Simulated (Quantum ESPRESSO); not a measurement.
# RuN (P1) in Quantum ESPRESSO: convergence with wavefunction cutoff

Aim: find how far wavefunction cutoff must go before the results for RuN settle, at PBEsol. This setting moves, with any that are tied to it; all else stays.

Everything below comes from runs of Quantum ESPRESSO 7.5. Logs are shortened: lines on timing, memory, paths and dates and some standing lists are left out, and cuts for length are marked.

## Step 1: The cell of the first run

The typed cell holds 2 atoms: a = 3.189 Å, b = 3.189 Å, c = 3.189 Å, α = 60.00°, β = 60.00°, γ = 60.00°.

The cell comes from a database or a generator and needn't be the stable form of this composition.

The cell isn't the ideal one: atoms moved at random, drawn with an rms of 0.15 Å.

## Step 2: With wavefunction cutoff 34 Ry

File pw.in:

```
&CONTROL
  calculation = 'scf'
  prefix = 'pwscf'
  outdir = './tmp'
  pseudo_dir = './pseudo'
  tprnfor = .true.
  tstress = .true.
  disk_io = 'nowf'
/
&SYSTEM
  ibrav = 0
  nat = 2
  ntyp = 2
  ecutwfc = 34
  nbnd = 17
  occupations = 'smearing'
  smearing = 'gaussian'
  degauss = 0.00367493
/
&ELECTRONS
  conv_thr = 4d-10
  electron_maxstep = 120
  mixing_beta = 0.5
/
ATOMIC_SPECIES
Ru   101.0700 Ru.upf
N     14.0070 N.upf
CELL_PARAMETERS angstrom
   0.0000000000    2.2548348700    2.2548348700
   2.2548348700    0.0000000000    2.2548348700
   2.2548348700    2.2548348700    0.0000000000
ATOMIC_POSITIONS crystal
Ru     0.5476040000    0.4181600000    0.5291310000
N     -0.0601580000    0.0148730000    0.0229570000
K_POINTS automatic
8 8 8 0 0 0
```

Potentials or basis: PseudoDojo 0.4 SR PBEsol stringent.

On the command line:

```bash
$ OMP_NUM_THREADS=1 pw.x -in pw.in > pw.out
```

Wall time 28 s (1 thread of Arm Neoverse V2, shared host); peak memory 0.06 GiB.

What came out:

```
Free energy            : -3017.2479 eV
Pressure               : -232.7 GPa
Largest force          : 1.253 eV/Å
Band gap on the k mesh : none (metal or under the smearing width)
```

## Step 3: With wavefunction cutoff 42 Ry

pw.in: that of step 2 with these lines changed.

```diff
@@ -13,3 +13,3 @@
   ntyp = 2
-  ecutwfc = 34
+  ecutwfc = 42
   nbnd = 17
```

Potentials or basis: PseudoDojo 0.4 SR PBEsol stringent.

On the command line:

```bash
$ OMP_NUM_THREADS=1 pw.x -in pw.in > pw.out
```

Run time: 30 s. Hardware: 1 thread of Arm Neoverse V2, shared host; peak memory 0.07 GiB.

Results:

```yaml
Free_energy: -3024.2169 eV
Pressure: -138.6 GPa
Largest_force: 0.916 eV/Å
Band_gap_on_the_k_mesh: none (metal or under the smearing width)
```

## Step 4: With wavefunction cutoff 50 Ry

pw.in: that of step 3 with these lines changed.

```diff
@@ -13,3 +13,3 @@
   ntyp = 2
-  ecutwfc = 42
+  ecutwfc = 50
   nbnd = 17
```

On the command line:

```bash
$ OMP_NUM_THREADS=1 pw.x -in pw.in > pw.out
```

It took 51 s on 1 thread of Arm Neoverse V2, shared host; peak memory 0.09 GiB.

What came out:

* Free energy: -3027.0860 eV
* Pressure: -80.5 GPa
* Largest force: 1.080 eV/Å
* Band gap on the k mesh: none (metal or under the smearing width)

## Step 5: With wavefunction cutoff 59 Ry

pw.in: that of step 4 with these lines changed.

```diff
@@ -13,3 +13,3 @@
   ntyp = 2
-  ecutwfc = 50
+  ecutwfc = 59
   nbnd = 17
```

On the command line:

```bash
$ OMP_NUM_THREADS=1 pw.x -in pw.in > pw.out
```

It took 62 s on 1 thread of Arm Neoverse V2, shared host; peak memory 0.11 GiB.

What came out:

| Item | Value |
| --- | --- |
| Free energy | -3028.1750 eV |
| Pressure | -48.0 GPa |
| Largest force | 1.071 eV/Å |
| Band gap on the k mesh | none (metal or under the smearing width) |

## Step 6: With wavefunction cutoff 67 Ry

pw.in: that of step 5 with these lines changed.

```diff
@@ -13,3 +13,3 @@
   ntyp = 2
-  ecutwfc = 59
+  ecutwfc = 67
   nbnd = 17
```

Potentials or basis: PseudoDojo 0.4 SR PBEsol stringent.

On the command line:

```bash
$ OMP_NUM_THREADS=1 pw.x -in pw.in > pw.out
```

Run time: 53 s. Hardware: 1 thread of Arm Neoverse V2, shared host; peak memory 0.13 GiB.

The run converged. Its results:

```
Free energy            : -3028.4419 eV
Pressure               : -36.3 GPa
Largest force          : 1.060 eV/Å
Band gap on the k mesh : none (metal or under the smearing width)
```

## Step 7: With wavefunction cutoff 76 Ry

pw.in: that of step 6 with these lines changed.

```diff
@@ -13,3 +13,3 @@
   ntyp = 2
-  ecutwfc = 67
+  ecutwfc = 76
   nbnd = 17
```

On the command line:

```bash
$ OMP_NUM_THREADS=1 pw.x -in pw.in > pw.out
```

It took 1.7 min on 1 thread of Arm Neoverse V2, shared host; peak memory 0.15 GiB.

It converged, with:

```yaml
Free_energy: -3028.5032 eV
Pressure: -32.4 GPa
Largest_force: 1.065 eV/Å
Band_gap_on_the_k_mesh: none (metal or under the smearing width)
```

## Step 8: With wavefunction cutoff 84 Ry

pw.in: that of step 7 with these lines changed.

```diff
@@ -13,3 +13,3 @@
   ntyp = 2
-  ecutwfc = 76
+  ecutwfc = 84
   nbnd = 17
```

On the command line:

```bash
$ OMP_NUM_THREADS=1 pw.x -in pw.in > pw.out
```

It took 1.8 min on 1 thread of Arm Neoverse V2, shared host; peak memory 0.17 GiB.

It converged, with:

```
Free energy            : -3028.5092 eV
Pressure               : -31.7 GPa
Largest force          : 1.065 eV/Å
Band gap on the k mesh : none (metal or under the smearing width)
```

## Step 9: With wavefunction cutoff 101 Ry

pw.in: that of step 8 with these lines changed.

```diff
@@ -13,3 +13,3 @@
   ntyp = 2
-  ecutwfc = 84
+  ecutwfc = 101
   nbnd = 17
```

Potentials or basis: PseudoDojo 0.4 SR PBEsol stringent.

On the command line:

```bash
$ OMP_NUM_THREADS=1 pw.x -in pw.in > pw.out
```

It took 2.3 min on 1 thread of Arm Neoverse V2, shared host; peak memory 0.22 GiB.

The run converged. Its results:

| Item | Value |
| --- | --- |
| Free energy | -3028.5101 eV |
| Pressure | -31.7 GPa |
| Largest force | 1.065 eV/Å |
| Band gap on the k mesh | none (metal or under the smearing width) |

## Step 10: With wavefunction cutoff 126 Ry

pw.in: that of step 9 with these lines changed.

```diff
@@ -13,3 +13,3 @@
   ntyp = 2
-  ecutwfc = 101
+  ecutwfc = 126
   nbnd = 17
```

Potentials or basis: PseudoDojo 0.4 SR PBEsol stringent.

On the command line:

```bash
$ OMP_NUM_THREADS=1 pw.x -in pw.in > pw.out
```

pw.out:

```text
This program is part of the open-source Quantum ESPRESSO suite
     for quantum simulation of materials; please cite
[... 6 lines left out ...]
     --------------------
     sticks:   dense  smooth     PW     G-vecs:    dense   smooth      PW
     Sum        1261    1261    367                29603    29603    4693

     Using Slab Decomposition

     bravais-lattice index     =            0
     lattice parameter (alat)  =       6.0260  a.u.
     unit-cell volume          =     154.7287 (a.u.)^3
     number of atoms/cell      =            2
     number of atomic types    =            2
     number of electrons       =        21.00
     number of Kohn-Sham states=           17
     kinetic-energy cutoff     =     126.0000  Ry
     charge density cutoff     =     504.0000  Ry
     scf convergence threshold =      4.0E-10
     mixing beta               =       0.5000
     number of iterations used =            8  plain     mixing
     Exchange-correlation= PBESOL
                           (   1   4  10   8   0   0   0)

     celldm(1)=   6.025993  celldm(2)=   0.000000  celldm(3)=   0.000000
     celldm(4)=   0.000000  celldm(5)=   0.000000  celldm(6)=   0.000000

     crystal axes: (cart. coord. in units of alat)
               a(1) = (   0.000000   0.707107   0.707107 )
               a(2) = (   0.707107   0.000000   0.707107 )
               a(3) = (   0.707107   0.707107   0.000000 )

     reciprocal axes: (cart. coord. in units 2 pi/alat)
               b(1) = ( -0.707107  0.707107  0.707107 )
               b(2) = (  0.707107 -0.707107  0.707107 )
               b(3) = (  0.707107  0.707107 -0.707107 )

     PseudoPot. # 1 for Ru read from file:
     Ru.upf
     Pseudo is Norm-conserving + core correction, Zval = 16.0
     Generated using ONCVPSP code by D. R. Hamann
     Using radial grid of 1584 points,  6 beta functions with:
                l(1) =   0
                l(2) =   0
                l(3) =   1
                l(4) =   1
                l(5) =   2
                l(6) =   2

     PseudoPot. # 2 for N  read from file:
     N.upf
     Pseudo is Norm-conserving + core correction, Zval =  5.0
     Generated using ONCVPSP code by D. R. Hamann
     Using radial grid of 1058 points,  4 beta functions with:
                l(1) =   0
                l(2) =   0
                l(3) =   1
                l(4) =   1

     atomic species   valence    mass     pseudopotential
     Ru               16.00   101.07000     Ru( 1.00)
     N                 5.00    14.00700     N ( 1.00)

     No symmetry found

   Cartesian axes

     site n.     atom                  positions (alat units)
         1        Ru     tau(   1) = (   0.6698359   0.7613666   0.6828983  )
         2        N      tau(   2) = (   0.0267498  -0.0263051  -0.0320213  )

     number of k points=   260  Gaussian smearing, width (Ry)=  0.0037

     Number of k-points >= 100: set verbosity='high' to print them.

     Dense  grid:    29603 G-vectors     FFT dimensions: (  45,  45,  45)

     Initial potential from superposition of free atoms

     starting charge      20.9993, renormalised to      21.0000
     Starting wfcs are   14 randomized atomic wfcs +    3 random wfcs

     Self-consistent Calculation

     iteration #  1     ecut=   126.00 Ry     beta= 0.50
     Davidson diagonalization with overlap
     ethr =  1.00E-02,  avg # of iterations =  4.3

     total energy              =    -222.19880943 Ry
     estimated scf accuracy    <       0.82963639 Ry

     iteration #  2     ecut=   126.00 Ry     beta= 0.50
     Davidson diagonalization with overlap
     ethr =  3.95E-03,  avg # of iterations =  2.0

     total energy              =    -222.24585549 Ry
     estimated scf accuracy    <       2.36431919 Ry

     iteration #  3     ecut=   126.00 Ry     beta= 0.50
     Davidson diagonalization with overlap
     ethr =  3.95E-03,  avg # of iterations =  1.2

     total energy              =    -222.58915501 Ry
     estimated scf accuracy    <       0.01600649 Ry

     iteration #  4     ecut=   126.00 Ry     beta= 0.50
     Davidson diagonalization with overlap
     ethr =  7.62E-05,  avg # of iterations =  2.1

     total energy              =    -222.59122549 Ry
     estimated scf accuracy    <       0.00148304 Ry

     iteration #  5     ecut=   126.00 Ry     beta= 0.50
     Davidson diagonalization with overlap
     ethr =  7.06E-06,  avg # of iterations =  2.1

     total energy              =    -222.59138350 Ry
     estimated scf accuracy    <       0.00032842 Ry

     iteration #  6     ecut=   126.00 Ry     beta= 0.50
     Davidson diagonalization with overlap
     ethr =  1.56E-06,  avg # of iterations =  1.4

     total energy              =    -222.59143430 Ry
     estimated scf accuracy    <       0.00000763 Ry

     iteration #  7     ecut=   126.00 Ry     beta= 0.50
     Davidson diagonalization with overlap
     ethr =  3.63E-08,  avg # of iterations =  2.0

     total energy              =    -222.59143531 Ry
     estimated scf accuracy    <       0.00000100 Ry

     iteration #  8     ecut=   126.00 Ry     beta= 0.50
     Davidson diagonalization with overlap
     ethr =  4.79E-09,  avg # of iterations =  1.0

     total energy              =    -222.59143520 Ry
     estimated scf accuracy    <       0.00000055 Ry

     iteration #  9     ecut=   126.00 Ry     beta= 0.50
     Davidson diagonalization with overlap
     ethr =  2.63E-09,  avg # of iterations =  1.1

     total energy              =    -222.59143527 Ry
     estimated scf accuracy    <       0.00000001 Ry

     iteration # 10     ecut=   126.00 Ry     beta= 0.50
     Davidson diagonalization with overlap
     ethr =  5.35E-11,  avg # of iterations =  2.0

     total energy              =    -222.59143527 Ry
     estimated scf accuracy    <          1.9E-09 Ry

     iteration # 11     ecut=   126.00 Ry     beta= 0.50
     Davidson diagonalization with overlap
     ethr =  9.08E-12,  avg # of iterations =  1.1

     End of self-consistent calculation

     Number of k-points >= 100: set verbosity='high' to print the bands.

     the Fermi energy is    16.8300 ev

!    total energy              =    -222.59143528 Ry
     estimated scf accuracy    <          6.0E-11 Ry
     smearing contrib. (-TS)   =      -0.00030940 Ry
     internal energy E=F+TS    =    -222.59112588 Ry

     The total energy is F=E-TS. E is the sum of the following terms:
     one-electron contribution =     -49.75248672 Ry
     hartree contribution      =      37.68747677 Ry
     xc contribution           =     -39.71416362 Ry
     ewald contribution        =    -170.81195231 Ry

     convergence has been achieved in  11 iterations

     Forces acting on atoms (cartesian axes, Ry/au):

     atom    1 type  1   force =    -0.03127255    0.02635128    0.00654463
     atom    2 type  2   force =     0.03127255   -0.02635128   -0.00654463

     Total force =     0.058570     Total SCF correction =     0.000003

     Computing stress (Cartesian axis) and pressure

          total   stress  (Ry/bohr**3)                   (kbar)     P=     -316.57
  -0.00210527  -0.00015179   0.00000645         -309.70      -22.33        0.95
  -0.00015179  -0.00177182   0.00000149          -22.33     -260.64        0.22
   0.00000645   0.00000149  -0.00257880            0.95        0.22     -379.36

=------------------------------------------------------------------------------=
   JOB DONE.
=------------------------------------------------------------------------------=
```

Wall time 3.7 min (1 thread of Arm Neoverse V2, shared host); peak memory 0.3 GiB.

Results:

* Free energy: -3028.5108 eV
* Pressure: -31.7 GPa
* Largest force: 1.065 eV/Å
* Band gap on the k mesh: none (metal or under the smearing width)

## Step 11: Summary

| wavefunction cutoff | energy less the tightest run, at zero smearing (meV/atom) | pressure (GPa) | largest force (eV/Å) | SCF cycles | CPU time (s) | peak memory (GiB) |
| --- | --- | --- | --- | --- | --- | --- |
| 34 Ry | 5631.42 | -232.67 | 1.253 | 10 | 28 | 0.06 |
| 42 Ry | 2146.90 | -138.60 | 0.916 | 10 | 30 | 0.07 |
| 50 Ry | 712.38 | -80.50 | 1.080 | 10 | 51 | 0.09 |
| 59 Ry | 167.88 | -48.04 | 1.071 | 11 | 62 | 0.11 |
| 67 Ry | 34.42 | -36.33 | 1.060 | 11 | 53 | 0.13 |
| 76 Ry | 3.78 | -32.35 | 1.065 | 11 | 100 | 0.15 |
| 84 Ry | 0.76 | -31.70 | 1.065 | 11 | 110 | 0.17 |
| 101 Ry | 0.34 | -31.67 | 1.065 | 11 | 140 | 0.22 |
| 126 Ry | 0.00 | -31.66 | 1.065 | 11 | 220 | 0.3 |

Against the tightest run, the energy stays within 1 meV/atom from 84 Ry on; the pressure stays within 0.1 GPa from 84 Ry on; the largest force stays within 0.005 eV/Å from 67 Ry on. The tightest run that finished is the yardstick and may itself not be fully converged.

Caveats: the cell as given lies far from equilibrium.
